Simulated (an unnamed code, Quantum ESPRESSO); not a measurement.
# 1T-GeCl2, 1 layer in a field-effect set-up, part 2 of 7

How rigid are the bands of 1T-GeCl2, 1 layer under field-effect doping?

Quantum ESPRESSO 7.5; plane-wave DFT, LDA, GBRV ultrasoft pseudopotentials; geometry by the unnamed code with PAW datasets.

So far: The structure; Relaxation with the unnamed code.

## Step 3: Ground state: neutral sheet, no gate

The neutral sheet is the reference for densities and bands.

Level of this step: plane-wave DFT, LDA, GBRV ultrasoft pseudopotentials (Quantum ESPRESSO 7.5).

g0.in

```
&control
  prefix = 'g0'
  outdir = './out'
  pseudo_dir = './pseudo'
  calculation = 'scf'
  tprnfor = .true.
  tefield = .true.
  dipfield = .true.
/
&system
  ibrav = 0
  nat = 3
  ntyp = 2
  ecutwfc = 40
  ecutrho = 200
  occupations = 'smearing'
  smearing = 'fd'
  degauss = 0.004
  edir = 3
  emaxpos = 0.223885
  eopreg = 0.01
  eamp = 0.0
  nbnd = 20
/
&electrons
  conv_thr = 1e-07
  mixing_beta = 0.4
  electron_maxstep = 120
  mixing_mode = 'local-TF'
/
ATOMIC_SPECIES
  Cl  35.4500  cl_lda_v1.4.uspp.F.UPF
  Ge  72.6300  ge_lda_v1.4.uspp.F.UPF
CELL_PARAMETERS angstrom
  3.93844603815693 0.00000000000000 0.00000000000000
  -1.96922301907847 3.41079432047808 -0.00000000000000
  0.00000000000000 0.00000000000000 24.58830051540000
ATOMIC_POSITIONS crystal
  Cl  0.666666666667 0.333333333333 0.440253082056
  Ge  0.000000000000 -0.000000000000 0.500000056772
  Cl  0.333333333333 0.666666666667 0.559746861172
K_POINTS automatic
  12 12 1 0 0 0
```

Run with:

```
OMP_NUM_THREADS=1 mpirun -n 4 pw.x -nk 4 -in g0.in > g0.out
```

The program printed:

```text
Program PWSCF v.7.5 starts
[citation notice left out]

     Parallel version (MPI & OpenMP), running on       4 processor cores
     Number of MPI processes:                 4
     Threads/MPI process:                     1

     MPI processes distributed on     1 nodes
[...]
Current dimensions of program PWSCF are:
     Max number of different atomic species (ntypx) = 10
     Max number of k-points (npk) =  40000
     Max angular momentum in pseudopotentials (lmaxx) =  4
     Presently no symmetry can be used with electric field

     K-points division:     npool     =       4
     Subspace diagonalization in iterative solution of the eigenvalue problem:
     a serial algorithm will be used

     G-vector sticks info
     --------------------
     sticks:   dense  smooth     PW     G-vecs:    dense   smooth      PW
     Sum         757     595    199               106397    75937   13937

     Using Slab Decomposition

     bravais-lattice index     =            0
     lattice parameter (alat)  =       7.4426  a.u.
     unit-cell volume          =    2228.9768 (a.u.)^3
     number of atoms/cell      =            3
     number of atomic types    =            2
     number of electrons       =        28.00
     number of Kohn-Sham states=           20
     kinetic-energy cutoff     =      40.0000  Ry
     charge density cutoff     =     200.0000  Ry
     scf convergence threshold =      1.0E-07
     mixing beta               =       0.4000
     number of iterations used =            8  local-TF  mixing
     Exchange-correlation=  SLA  PZ   NOGX NOGC
                           (   1   1   0   0   0   0   0)

     celldm(1)=   7.442584  celldm(2)=   0.000000  celldm(3)=   0.000000
     celldm(4)=   0.000000  celldm(5)=   0.000000  celldm(6)=   0.000000

     crystal axes: (cart. coord. in units of alat)
               a(1) = (   1.000000   0.000000   0.000000 )
               a(2) = (  -0.500000   0.866025  -0.000000 )
               a(3) = (   0.000000   0.000000   6.243148 )

     reciprocal axes: (cart. coord. in units 2 pi/alat)
               b(1) = (  1.000000  0.577350 -0.000000 )
               b(2) = (  0.000000  1.154701  0.000000 )
               b(3) = ( -0.000000  0.000000  0.160176 )

     PseudoPot. # 1 for Cl read from file:
     ./pseudo/cl_lda_v1.4.uspp.F.UPF
     Pseudo is Ultrasoft + core correction, Zval =  7.0
     Generated by new atomic code, or converted to UPF format
     Using radial grid of  909 points,  6 beta functions with:
                l(1) =   0
                l(2) =   0
                l(3) =   1
                l(4) =   1
                l(5) =   2
                l(6) =   2
     Q(r) pseudized with  8 coefficients,  rinner =    1.300   1.300   1.300
                                                       1.300   1.300

     PseudoPot. # 2 for Ge read from file:
     ./pseudo/ge_lda_v1.4.uspp.F.UPF
     Pseudo is Ultrasoft + core correction, Zval = 14.0
     Generated by new atomic code, or converted to UPF format
     Using radial grid of  873 points,  6 beta functions with:
                l(1) =   0
                l(2) =   0
                l(3) =   1
                l(4) =   1
                l(5) =   2
                l(6) =   2
     Q(r) pseudized with  8 coefficients,  rinner =    1.400   1.400   1.400
                                                       1.400   1.400

     atomic species   valence    mass     pseudopotential
     Cl                7.00    35.45000     Cl( 1.00)
     Ge               14.00    72.63000     Ge( 1.00)

     No symmetry found

   Cartesian axes

     site n.     atom                  positions (alat units)
         1        Cl     tau(   1) = (   0.5000000   0.2886751   2.7485650  )
         2        Ge     tau(   2) = (   0.0000000   0.0000000   3.1215742  )
         3        Cl     tau(   3) = (  -0.0000000   0.5773503   3.4945824  )

     number of k points=    74  Fermi-Dirac smearing, width (Ry)=  0.0040
                       cart. coord. in units 2pi/alat
        k(    1) = (   0.0000000   0.0000000   0.0000000), wk =   0.0138889
        k(    2) = (   0.0000000   0.0962250   0.0000000), wk =   0.0277778
        k(    3) = (   0.0000000   0.1924501   0.0000000), wk =   0.0277778
        k(    4) = (   0.0000000   0.2886751   0.0000000), wk =   0.0277778
        k(    5) = (   0.0000000   0.3849002   0.0000000), wk =   0.0277778
        k(    6) = (   0.0000000   0.4811252   0.0000000), wk =   0.0277778
        k(    7) = (   0.0000000  -0.5773503   0.0000000), wk =   0.0138889
        k(    8) = (   0.0833333   0.0481125   0.0000000), wk =   0.0277778
        k(    9) = (   0.0833333   0.1443376   0.0000000), wk =   0.0277778
        k(   10) = (   0.0833333   0.2405626   0.0000000), wk =   0.0277778
[...]
k(   74) = (  -0.5000000  -0.8660254   0.0000000), wk =   0.0138889

     Dense  grid:   106397 G-vectors     FFT dimensions: (  36,  36, 216)

     Smooth grid:    75937 G-vectors     FFT dimensions: (  30,  30, 192)

     Initial potential from superposition of free atoms

     starting charge      27.9993, renormalised to      28.0000

     negative rho (up, down):  3.034E-02 0.000E+00

     Adding external electric field

     Computed dipole along edir(3) :
        Dipole               -0.0000 Ry au,         -0.0000 Debye
        Dipole field         -0.0000 Ry au,

        Potential amp.        0.0000 Ry
        Total length         46.0005 bohr

     Starting wfcs are   17 randomized atomic wfcs +    3 random wfcs

     Self-consistent Calculation

     iteration #  1     ecut=    40.00 Ry     beta= 0.40
     Davidson diagonalization with overlap
     ethr =  1.00E-02,  avg # of iterations =  6.5

     Threshold (ethr) on eigenvalues was too large:
     Diagonalizing with lowered threshold

     Davidson diagonalization with overlap
     ethr =  3.76E-04,  avg # of iterations =  2.1

     negative rho (up, down):  3.129E-02 0.000E+00

     Adding external electric field

     Computed dipole along edir(3) :
        Dipole               -0.0001 Ry au,         -0.0003 Debye
        Dipole field         -0.0000 Ry au,

        Potential amp.        0.0001 Ry
        Total length         46.0005 bohr

     total energy              =    -279.82075417 Ry
     estimated scf accuracy    <       0.10187816 Ry

     iteration #  2     ecut=    40.00 Ry     beta= 0.40
[...]
negative rho (up, down):  3.228E-02 0.000E+00

[...]
Dipole                0.0053 Ry au,          0.0135 Debye
[...]
total energy              =    -279.80428750 Ry
     estimated scf accuracy    <       0.04386510 Ry

     iteration #  3     ecut=    40.00 Ry     beta= 0.40
[...]
negative rho (up, down):  3.149E-02 0.000E+00

[...]
Dipole                0.0215 Ry au,          0.0546 Debye
[...]
total energy              =    -279.81051489 Ry
     estimated scf accuracy    <       0.00210554 Ry

     iteration #  4     ecut=    40.00 Ry     beta= 0.40
[...]
negative rho (up, down):  3.193E-02 0.000E+00

[...]
Dipole                0.0336 Ry au,          0.0854 Debye
[...]
total energy              =    -279.81058468 Ry
     estimated scf accuracy    <       0.00031968 Ry

     iteration #  5     ecut=    40.00 Ry     beta= 0.40
[...]
negative rho (up, down):  3.291E-02 0.000E+00

[...]
Dipole                0.0428 Ry au,          0.1088 Debye
[...]
total energy              =    -279.81063543 Ry
     estimated scf accuracy    <       0.00011513 Ry

     iteration #  6     ecut=    40.00 Ry     beta= 0.40
[...]
negative rho (up, down):  3.201E-02 0.000E+00

[...]
Dipole                0.0418 Ry au,          0.1063 Debye
[...]
total energy              =    -279.81062289 Ry
     estimated scf accuracy    <       0.00005388 Ry

     iteration #  7     ecut=    40.00 Ry     beta= 0.40
[...]
negative rho (up, down):  3.104E-02 0.000E+00

[...]
Dipole                0.0315 Ry au,          0.0802 Debye
[...]
total energy              =    -279.81060209 Ry
     estimated scf accuracy    <       0.00003538 Ry

     iteration #  8     ecut=    40.00 Ry     beta= 0.40
[...]
negative rho (up, down):  3.122E-02 0.000E+00

[...]
Dipole                0.0182 Ry au,          0.0462 Debye
[...]
total energy              =    -279.81059507 Ry
     estimated scf accuracy    <       0.00001438 Ry

     iteration #  9     ecut=    40.00 Ry     beta= 0.40
[...]
negative rho (up, down):  3.086E-02 0.000E+00

[...]
Dipole                0.0132 Ry au,          0.0335 Debye
[...]
total energy              =    -279.81059033 Ry
     estimated scf accuracy    <       0.00000806 Ry

     iteration # 10     ecut=    40.00 Ry     beta= 0.40
[...]
negative rho (up, down):  2.960E-02 0.000E+00

[...]
Dipole                0.0027 Ry au,          0.0068 Debye
[...]
total energy              =    -279.81057996 Ry
     estimated scf accuracy    <       0.00000548 Ry

     iteration # 11     ecut=    40.00 Ry     beta= 0.40
[...]
negative rho (up, down):  2.966E-02 0.000E+00

[...]
Dipole                0.0006 Ry au,          0.0015 Debye
[...]
total energy              =    -279.81058138 Ry
     estimated scf accuracy    <       0.00000101 Ry

     iteration # 12     ecut=    40.00 Ry     beta= 0.40
[...]
negative rho (up, down):  2.959E-02 0.000E+00

[...]
Dipole                0.0002 Ry au,          0.0006 Debye
[...]
total energy              =    -279.81058135 Ry
     estimated scf accuracy    <       0.00000043 Ry

     iteration # 13     ecut=    40.00 Ry     beta= 0.40
[...]
negative rho (up, down):  2.955E-02 0.000E+00

[...]
Dipole                0.0004 Ry au,          0.0009 Debye
[...]
End of self-consistent calculation

          k = 0.0000 0.0000 0.0000 (  9567 PWs)   bands (ev):

   -28.7966 -28.7966 -28.7961 -28.7901 -28.7901 -19.3442 -18.6824 -11.2778
    -6.6545  -6.6545  -6.5628  -6.5628  -6.5210  -5.5827  -2.4738  -0.9822
    -0.9822   1.7599   1.9324   2.2699

          k = 0.0000 0.0962 0.0000 (  9563 PWs)   bands (ev):

   -28.7971 -28.7965 -28.7959 -28.7901 -28.7898 -19.3113 -18.6686 -11.3133
    -6.9992  -6.8125  -6.6622  -6.5111  -6.4791  -5.3817  -2.2526  -1.0496
    -0.9066   1.8908   1.9938   2.3719

          k = 0.0000 0.1925 0.0000 (  9581 PWs)   bands (ev):

   -28.7983 -28.7963 -28.7952 -28.7902 -28.7891 -19.2176 -18.6322 -11.4240
    -7.5547  -7.0502  -6.9511  -6.5017  -6.4372  -5.1338  -1.8436  -1.0065
    -0.7152   2.1509   2.2251   2.6566

          k = 0.0000 0.2887 0.0000 (  9551 PWs)   bands (ev):

   -28.7999 -28.7962 -28.7945 -28.7902 -28.7879 -19.0784 -18.5863 -11.6075
    -8.0798  -7.2896  -7.2127  -6.4940  -6.4500  -5.0996  -1.6299  -0.5817
    -0.4900   2.4307   2.5961   2.9159

          k = 0.0000 0.3849 0.0000 (  9543 PWs)   bands (ev):

   -28.8016 -28.7961 -28.7941 -28.7899 -28.7866 -18.9196 -18.5505 -11.8270
    -8.4919  -7.4892  -7.3520  -6.4973  -6.4876  -5.2408  -1.5031  -0.3066
    -0.1472   2.3766   2.9285   3.2800

          k = 0.0000 0.4811 0.0000 (  9499 PWs)   bands (ev):

   -28.8028 -28.7962 -28.7939 -28.7896 -28.7855 -18.7779 -18.5430 -12.0087
    -8.7525  -7.6201  -7.3851  -6.5222  -6.5129  -5.4065  -1.4238  -0.1982
     0.0836   2.1608   3.5884   3.8453

[...]
the Fermi energy is    -3.6277 ev

!    total energy              =    -279.81058143 Ry
     estimated scf accuracy    <       0.00000006 Ry
     smearing contrib. (-TS)   =      -0.00000000 Ry
     internal energy E=F+TS    =    -279.81058143 Ry

     The total energy is F=E-TS. E is the sum of the following terms:
     one-electron contribution =   -1270.89014093 Ry
     hartree contribution      =     644.32546219 Ry
     xc contribution           =     -75.80607843 Ry
     ewald contribution        =     422.56017574 Ry
     electric field correction =       0.00000000 Ry

     convergence has been achieved in  13 iterations

     negative rho (up, down):  2.955E-02 0.000E+00

     Forces acting on atoms (cartesian axes, Ry/au):

     atom    1 type  1   force =    -0.00000016   -0.00000003    0.01509408
     atom    2 type  2   force =     0.00000014    0.00000010    0.00033447
     atom    3 type  1   force =     0.00000002   -0.00000007   -0.01542855

     Total force =     0.021587     Total SCF correction =     0.000746

[...]
=------------------------------------------------------------------------------=
   JOB DONE.
=------------------------------------------------------------------------------=
[key lines of the parts left out:]
Dipole field          0.0000 Ry au,
```

This step gave:

| Quantity | Value |
| --- | --- |
| free energy | -3807.0169 eV |
| Fermi energy | -3.628 eV |
| dipole along the normal | 1.87e-4 e·Å |
| valence top, on the run's zero | -4.918 eV |
| conduction bottom, on the run's zero | -2.474 eV |
| gap by band count | 2.444 eV |

The run needed 13 iterations to bring the estimated error under 1e-07 Ry.

## Step 4: Valence density

plot_num = 0 writes the valence density.

g0.rho.in

```
&inputpp
  prefix = 'g0'
  outdir = './out'
  filplot = 'g0.rho.dat'
  plot_num = 0
/
```

Run with:

```
OMP_NUM_THREADS=1 mpirun -n 4 pp.x -in g0.rho.in > g0.rho.out
```

The program printed:

```text
[banner, memory and clock lines left out]
Program POST-PROC v.7.5 starts

          URL

     ./out/g0.save/

     IMPORTANT: XC functional enforced from input :
     Exchange-correlation= PZ
                           (   1   1   0   0   0   0   0)
     Any further DFT definition will be discarded
     Please, verify this is what you really want

     negative rho (up, down):  2.955E-02 0.000E+00

     Adding external electric field

     Computed dipole along edir(3) :
        Dipole                0.0004 Ry au,          0.0009 Debye
        Dipole field          0.0000 Ry au,

        Potential amp.       -0.0002 Ry
        Total length         46.0005 bohr

     Calling punch_plot, plot_num =   0
     Writing data to file  g0.rho.dat
     Message from routine chdens:
     namelist plot not found or invalid, exiting
```

Read from the output:

| Property | Result |
| --- | --- |
| electrons by integration | 28.00 e |

The valence density, planar mean oscillates, so the rows of the table below give means over windows of 1 Å about each position, cut where the curve ends. Its maxima inside the range that stand out by 2 % of the span (Å: e/Å³): 11.2: 0.379, 12.3: 1.44, 13.4: 0.379. Its minima: 11.6: 0.292, 13.0: 0.292.

Mean over planes. Valence density, planar mean against z; means over each step:

```tsv
z (Å)	valence density, planar mean (e/Å³)
7	8.7e-6
8	2.5e-4
9	0.00744
10	0.152
11	0.355
12	0.783
13	0.416
14	0.316
15	0.0520
16	0.00181
17	6.2e-5
```

Valence density in the ca plane at fractional y = 0.333, with atoms of Cl within 0.2 Å of it. It is the smooth field of the valence electrons, not physical close to the nuclei.

Ten steps, logarithmic in the rise over the least value, from '0' (0.0 e/Å³) to '9' (1.6 e/Å³), each cell a mean:
```
00000000000000002457776543343321000000000000
00000000000000013589998543222210000000000000
00000000000000014699799642111100000000000000
00000000000000014799599642111100000000000000
00000000000000013689998542222110000000000000
00000000000000002467776543333321000000000000
00000000000000001234554445555432100000000000
00000000000000000112334555666542100000000000
00000000000000000112334555666542100000000000
00000000000000001234444445555432100000000000
```
Columns run along c (16.0 Å, from fractional 0.14 to 0.80 of the cell), rows up along a (3.9 Å). Atoms in or near the plane, at fractional coordinates: Cl at (0.44, 0.67).

## Step 5: Potential by pp.x

The neutral sheet's potential is written as the reference.

g0.pot.in

```
&inputpp
  prefix = 'g0'
  outdir = './out'
  filplot = 'g0.pot.dat'
  plot_num = 11
/
```

Run with:

```
OMP_NUM_THREADS=1 mpirun -n 4 pp.x -in g0.pot.in > g0.pot.out
```

[end of part 2 of 7]

[Logs are printed without paths, hosts, clocks, repeated set-up lines and the standing remarks that a program may print on its own settings, such as how far it seeks lower states.]

[Hosts, paths, dates, database ids (printed as entryN), source tags and the programs' standing remarks are cut or masked in the printed files.]

[Maps of the electrostatic potential energy from the unnamed code leave out the sawtooth potential of an applied field or a dipole correction, so their vacuum need not be flat; planar profiles and work functions include it.]
